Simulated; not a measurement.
All numbers below come from an electronic-structure code, DFT PBE, scalar-relativistic, plane waves, PAW. All cells share a 420 eV cutoff and Γ-centred k meshes spaced about 0.3 Å⁻¹ or finer (0.25 for metals, 2π included). No spin polarisation.

A search for InGa₂As₃ relaxed 27 candidates briefly (structure types from databases with the species swapped, cells proposed by chemical analogy and random cells on Wyckoff sites, of up to 12 atoms) and refined the best few.

Energies over the elements count from the elements' standard structures at the same level, with no fitted energy shifts.

Task: What is the best cell found for InGa₂As₃?

Result: Space group Imm2 (No. 44), orthorhombic, a = 4.158 Å, b = 12.489 Å, c = 5.905 Å. In has 4 As at 2.64–2.67 Å; around Ga lie 4 As at 2.49–2.51 Å; As on a site of symmetry m is surrounded by 3 Ga at 2.49–2.51 Å and 1 In at 2.67 Å; around As on a site of symmetry mm2 lie 2 Ga at 2.49 Å and 2 In at 2.64 Å. It came from a cell proposed by chemical analogy (Imm2). The next of the refined candidates, in Cmc2_1 (No. 36), is level with it within the noise. Its energy over the elements is −0.31 eV/atom, and it has no gap on the mesh. Its phonons weren't computed.

```cif
data_structure
_symmetry_space_group_name_H-M 'Imm2'
_symmetry_Int_Tables_number 44
_cell_length_a 4.1582
_cell_length_b 12.4891
_cell_length_c 5.9050
_cell_angle_alpha 90.000
_cell_angle_beta 90.000
_cell_angle_gamma 90.000
_cell_volume 306.66
loop_
_atom_site_label
_atom_site_type_symbol
_atom_site_symmetry_multiplicity
_atom_site_Wyckoff_symbol
_atom_site_fract_x
_atom_site_fract_y
_atom_site_fract_z
_atom_site_occupancy
In1 In 2 a 0.00000 0.00000 0.00024 1
Ga1 Ga 4 d 0.50000 0.16906 0.50063 1
As1 As 4 d 0.50000 0.32547 0.76239 1
As2 As 2 b 0.50000 0.00000 0.72373 1
```

It is the lowest that this search found, not a proven ground state; larger cells weren't tried, and a mixture of other phases may lie lower. The zero gap may come from the functional, which often closes small gaps. The reference form of As is held partly by dispersion forces, which this level lacks. The runs of the search kept here took about 280 CPU minutes on Intel(R) Xeon(R) Processor @ 2.70GHz, a shared host. Some types were kept out of the candidates beforehand, so the set may lack a known form.

The cell is an ordered variant of zincblende, with every atom tetrahedrally coordinated and the octet rule satisfied. In–As bonds of 2.64–2.67 Å and Ga–As bonds of 2.49–2.51 Å remain distinct because indium has the larger covalent radius. The As atoms shift off their ideal sites, since bending bond angles costs less than stretching bonds.

The negative energy over the elements mainly reflects the formation of polar covalent III–V bonds, and is no evidence that this cation order is favoured over separate GaAs and InAs. Size mismatch normally makes mixing these two compounds cost energy. The near-tie with the Cmc2₁ cell suggests that the energy depends only weakly on how the same kinds of bonds are arranged.

The missing gap conflicts with the known semiconducting nature of (In,Ga)As alloys. PBE places the s-like, antibonding conduction edge at Γ too low, and its slightly overlong bonds probably lower it further. The result therefore doesn't support metallic behaviour.
